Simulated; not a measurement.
**KBr: a single-point run**

Wanted: a converged single-point run for KBr, and a check of what comes out. The structure is shown as the input types it. The cell is built on a prototype (NiAs type) and needn't be the phase found in nature.

Computed with an electronic-structure code (density functional or hybrid calculation with the settings of its input, plane waves (as first typed), unless a step's input says otherwise).

2 further runs of the same task are left out: 2 that didn't finish.

## Step 1: The system as given

The structure is hexagonal, space group P6_3/mmc (No. 194). Conventional cell: a = 4.559 Å, b = 4.559 Å, c = 8.020 Å, α = 90.00°, β = 90.00°, γ = 120.00°. Around K (site symmetry -3m) lie 6 Br at 3.31 Å. Br (site symmetry -6m2) has 6 K at 3.31 Å as nearest neighbours.

Structure file:

```xyz
4
Lattice="4.5593 0.0000 0.0000 -2.2796 3.9485 0.0000 0.0000 0.0000 8.0201" Properties=species:S:1:pos:R:3 pbc="T T T"
K     0.0000    0.0000    0.0000
K     0.0000    0.0000    4.0100
Br    0.0000    2.6323    2.0050
Br    2.2796    1.3162    6.0150
```

## Step 2: The calculation

The input, input.yaml:

```yaml
crystal:
  lattice:
    - [4.5592982998, 0.0, 0.0]
    - [-2.2796491499, 3.9484681511, 0.0]
    - [0.0, 0.0, 8.020064766]
  atoms:
    - { symbol: K, position: [0.0, 0.0, 0.0] }
    - { symbol: K, position: [0.0, 0.0, 0.5] }
    - { symbol: Br, position: [0.3333333333, 0.6666666667, 0.25] }
    - { symbol: Br, position: [0.6666666667, 0.3333333333, 0.75] }
kpoints:
  mp_grid: { grid: [6, 6, 2] }
hamiltonian:
  xc: pbe
scf:
  occupations: { method: methfessel_paxton, width: 1.5 }
  n_extra_bands: 5
output:
  forces: true
  stress: true
  eigenvalues: true
```

Command:

```
$ dft run input.yaml --threads 4 --pin off --max-ram 3686MiB --backend cpu --events-out ev --progress --plain --runs-dir out
```

What happens when this is run?

This run ends as converged. That alone doesn't make the input a sound one.

In the input, scf.occupations.method is methfessel_paxton; scf.occupations.width is 1.5. The width is far wider than usual, so occupations near the Fermi level are blurred and the entropy term grows.

To check: delete scf.occupations.width (the default then holds) and set scf.occupations.method to fixed.

Cost: of two timed runs behind this (inputs of 4 atoms), the shorter took 0.83 s of wall time and the longer 0.87 s, on 4 threads of Arm Neoverse V2. Among them: PBE single point, 0.87 s. The hosts were shared, and the program was a development build.
